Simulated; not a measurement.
Tubes are rolled from the relaxed SiC monolayer (P-6m2, bond 1.79 Å, gap on the mesh 2.54 eV), with Si inside where it is buckled; atoms and period are relaxed, and energies count from the flat sheet.

Theory: DFT PBE, scalar-relativistic, plane waves, PAW.

Cutoff 420 eV, Gaussian smearing of 0.05 eV, energies at zero smearing, symmetry of each start kept, no spin polarisation.

```json
{"start": "(5,5)", "atoms": "20", "k mesh": "1×1×15", "excess energy (meV/atom)": "79.5", "period (Å)": "3.098", "mean diameter (Å)": "8.58", "gap on the mesh (eV)": "2.21", "highest filled level or Fermi level under vacuum (eV)": "5.17"}
{"start": "(6,0)", "atoms": "24", "k mesh": "1×1×9", "excess energy (meV/atom)": "175.8", "period (Å)": "5.322", "mean diameter (Å)": "6.04", "gap on the mesh (eV)": "0.73", "highest filled level or Fermi level under vacuum (eV)": "5.17"}
```

The gap is read on a mesh, which can miss the band edges, so it can be too wide.

Cost: 3 timed runs behind this (PBE cell relaxation; inputs of 2 to 24 atoms) took 1.4 s to 2.4 min of wall time each, on 4 threads of AMD EPYC 9R45 (Zen 5) or Intel Xeon at 2.5 GHz (Skylake/Cascade Lake). The hosts were shared with other jobs. The program was a development build.
